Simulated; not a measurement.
Theory: DFT PBE, scalar-relativistic, plane waves, PAW. All cells share a 420 eV cutoff and Γ-centred k meshes spaced at most about 0.3 Å⁻¹ (about 0.25 or finer for metals, 2π included). No spin polarisation.

All energies are static (0 K, no zero-point motion).

Question: Which of these relaxed structures of TeW is the lowest in energy?
A.

```xyz
2
Lattice="3.3374 0.0000 0.0000 0.0000 3.3374 0.0000 0.0000 0.0000 3.3374" Properties=species:S:1:pos:R:3 pbc="T T T"
Te    1.6687    1.6687    1.6687
W     0.0000    0.0000    0.0000
```

B.

```xyz
4
Lattice="4.4126 0.0000 0.0000 -2.2063 3.8215 0.0000 0.0000 0.0000 5.1866" Properties=species:S:1:pos:R:3 pbc="T T T"
Te    0.0000    2.5476    1.2966
Te    2.2063    1.2738    3.8899
W     0.0000    0.0000    0.0000
W     0.0000    0.0000    2.5933
```

Answer: B. The other, A, lies 127 meV/atom higher. Forms: B nickel arsenide type, P6_3/mmc; A caesium chloride type, Pm-3m. Counting Te atoms around W (those within 1.25 times the shortest such distance or 1.15 times the sum of covalent radii, 1.27 where that leaves under three): B has W 6; A has W 8. Both come from invented guesses. The lowest form computed isn't among them: it has space group P6_3/m (No. 176), 30.1 Å³/atom and lies 0.70 eV/atom below the best shown. Even the lowest of the cells shown lies +0.66 eV/atom against the elements.

Spin–orbit coupling, which can matter for Te and W, is left out. Cells relaxed within their symmetry can be saddle points. Some types were kept out of the candidates beforehand, so the set may lack a known form.
